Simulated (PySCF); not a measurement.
Several orderings of computed values.

Species are written as SMILES; each is one conformer at its optimised geometry, gas phase (atoms past krypton carry core potentials, spin–orbit coupling is left out). Electronic properties by PySCF.

Dipoles, sizes and rotational constants follow the conformer. The torsions of the flexible species, by atom-mapped SMILES:
- `[CH2:1]=[CH:2][c:3]1[cH:4][n:5][cH:6][n:7][n:8]1`: C1–C2–C3–C4 180°
- `[OH:1][c:2]1[cH:3][cH:4][cH:5][cH:6][cH:7]1`: H–O1–C2–C3 180°
- `[CH2:1]=[CH:2][c:3]1[cH:4][n:5][n:6][cH:7][n:8]1`: C1–C2–C3–C4 180°
- `[CH3:1][S:2][GaH2-:3][NH3+:4]`: C1–S2–Ga3–N4 90°
- `[CH3:1][S+:2]([CH3:3])[BH2-:4][O:5][SiH3:6]`: C1–S2–B4–O5 51°, S2–B4–O5–Si6 -177°
- `[CH3:1][CH2:2][CH2:3][CH2:4][CH2:5][Cl:6]`: C1–C2–C3–C4 180°, C2–C3–C4–C5 180°, C3–C4–C5–Cl6 180°

The conformers of `B[C@H]1CC[CH2][AlH]1` aren't listed.

Question: Rank by dipole moment, lowest first (wB97X-D/def2-SVPD at GFN2-xTB geometries).
A. `C=CC1=NC=NN=C1`
B. `Oc1ccccc1`
C. `n1nc(C=C)cnc1`
D. `Fc1cccc(Cl)c1`

Answer: B (1.32 D), D (1.67 D), C (2.65 D), A (3.61 D).

Give the two extremes of that set in atomic units.

`Oc1ccccc1`: 0.52 au; `C=Cc1cnncn1`: 1.42 au.

Question: Rank by static isotropic polarisability, highest first (B3LYP/def2-SVPD at PBE0-D3(BJ)/def2-SVP geometries).
A. `C(=S)=NC#C`
B. `C[S][GaH2-][NH3+]`
C. `CC[Si](F)(F)F`
D. `B[C@H]1CC[CH2][AlH]1`
E. `[NH]=[W](=[NH])([Cl])[Cl]`

Answer: D (89.7 au), E (84.8 au), B (81.7 au), A (77.5 au), C (47.7 au).

Give the two extremes of that set as polarisability volumes in Å³.

`CC[Si](F)(F)F`: 7.06 Å³; `B[C@H]1CC[CH2][AlH]1`: 13.30 Å³.

Question: Rank by lowest singlet excitation, highest first (TDDFT B3LYP/def2-SVPD at PBE0-D3(BJ)/def2-SVP geometries).
A. `C[S][GaH2-][NH3+]`
B. `[SiH3]O[BH2-][S+](C)C`
C. `C(C)[Si](F)(F)F`
D. `B[C@H]1CC[CH2][AlH]1`
E. `[NH]=[W](=[NH])([Cl])[Cl]`
F. `C#CN=C=S`

Answer: C (8.36 eV), B (6.09 eV), A (4.51 eV), D (4.37 eV), E (4.23 eV), F (4.12 eV).

Give the two extremes of that set as wavelengths.

`C#CN=C=S`: 301 nm; `CC[Si](F)(F)F`: 148 nm.

Question: Rank by HOMO–LUMO gap, highest first (B3LYP/def2-SVPD at PBE0-D3(BJ)/def2-SVP geometries).
A. `C#CN=C=S`
B. `B[C@H]1CC[CH2][AlH]1`
C. `CC[Si](F)(F)F`
D. `C[S+](C)[BH2-]O[SiH3]`
E. `C[S][GaH2-][NH3+]`

Answer: C (9.33 eV), D (6.92 eV), A (5.49 eV), B (5.36 eV), E (5.17 eV).

Question: Rank by HOMO energy, lowest first (B3LYP/def2-SVPD at PBE0-D3(BJ)/def2-SVP geometries).
A. `C#CN=C=S`
B. `C[S+](C)[BH2-]O[SiH3]`
C. `[NH]=[W](=[NH])([Cl])[Cl]`
D. `CC[Si](F)(F)F`
E. `C[S][GaH2-][NH3+]`

Answer: D (-9.49 eV), C (-8.11 eV), A (-7.15 eV), B (-6.98 eV), E (-5.94 eV).

Question: Rank by smallest rotational constant, lowest first (PBE0-D3(BJ)/def2-SVP).
A. `[CH]1CCCOCC1` [radical]
B. `[Cl+]1[AlH-]([Br])[Cl+][AlH2-]1`
C. `CCCCCCl`
D. `[SiH3]O[BH2-][S+](C)C`
E. `C[S][GaH2-][NH3+]`

Answer: B (0.583 GHz), C (0.770 GHz), D (1.038 GHz), E (1.789 GHz), A (1.861 GHz).

By how much do the two ends of that ranking differ?

By 1.278 GHz, between `[CH]1CCCOCC1` [doublet state] and `[Br][AlH-]1[Cl+][AlH2-][Cl+]1`.

Wall times: TDDFT wB97X-D/def2-SVPD (4 runs, 12 to 13 atoms), 21 s to 1.8 min each; TDDFT B3LYP/def2-SVPD (6 runs, 6 to 17 atoms), 12 s to 6.8 min each; PBE0-D3(BJ)/def2-SVP geometry optimisation (5 runs, 8 to 18 atoms), 29 s to 5.9 min each. They ran on one thread of various Arm Neoverse and Intel Xeon processors (where recorded). Each time covers all that its run computed. Some hosts were shared, so the times are rough.
